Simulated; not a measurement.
**Rb2SiAs2, a known structure type with other elements, at an estimated volume**

```
Rb Si As
1.0
     0.00000    0.00000    6.38059
     7.16823   -3.76226    3.19030
     7.16823    3.76226   -3.19030
Rb Si As
4 2 4
Direct
  0.33560 0.01730 0.68850
  0.66440 0.98270 0.31150
  0.16440 0.68850 0.01730
  0.83560 0.31150 0.98270
  0.25000 0.50000 0.50000
  0.75000 0.50000 0.50000
  0.34580 0.74520 0.43680
  0.65420 0.25480 0.56320
  0.15420 0.43680 0.74520
  0.84580 0.56320 0.25480
```

Single point with PBE, no spin polarisation. Cutoff 420 eV, PAW datasets, 5×5×5 Γ-centred k mesh, fermi-dirac filling (width 0.1 eV).

- Charges: Bader charges in e: Rb +0.75, Si +1.02, As -1.26. In the mean Si gives up most and As takes most.
- Stress: The pressure is 0.5 GPa (compression positive), so with the atoms held at these fractions the cell would first expand. The principal stresses 0.0, 0.0, 1.5 GPa differ, so its shape would change too.
- Formation energy: -0.44 eV an atom against the elements' usual phases (free molecules for gases, crystals otherwise, with no correction for O₂ or N₂), so it is bound against them; other compounds may still compete. Relaxing would lower it.
- Electronic structure: The gap is 0.80 eV, indirect (the least direct gap found is 0.98 eV).
- Forces: The largest is on As7 (and as large on other atoms): 0.67 eV/Å, components (0.53, -0.42, 0.00). It makes 137° with the line to a nearest neighbour, Si5 at 2.36 Å, pointing away from it.
- Band edges: Within 0.7 eV of the edges, the states project mainly on As p (93 %) below the gap and on Rb s (33 %), As p (26 %) and Si s (19 %) above it.

Origin: a known structure type with other elements, at an estimated volume, so it need not be a known compound.

Run time: the run behind this (10 atoms in its input) took 4.7 min of wall time on one thread (processor not recorded). The program was a development build.
